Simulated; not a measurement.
**Equation of state of yttrium, fcc**

These are results of DFT, PBE, plane waves (420 eV) with PAW, scalar-relativistic, not measurements.

The cell is scaled uniformly from the relaxed one, with fractional coordinates and shape fixed. Energies are extrapolated to zero smearing, pressures are those at the given smearing. Magnetic state: spin not included.

```csv
V (Å³/atom),E − E₀ (meV/atom),P (GPa)
28.674,62.5,6.03
29.977,24.8,3.66
31.280,5.0,1.67
32.584,0.1,0.00
33.887,7.8,-1.41
35.190,26.0,-2.60
36.494,53.1,-3.62
```

Problem. Fit a third-order Birch-Murnaghan equation.

Solution. V₀ = 32.40 Å³/atom, B₀ = 39 GPa, B₀′ = 3.3.

Time and hardware: 7 timed runs behind this (PBE equation of state) needed 3.9 to 5.2 s of wall time each (median 4.7 s), on one thread (processor not recorded). The program was a development build.
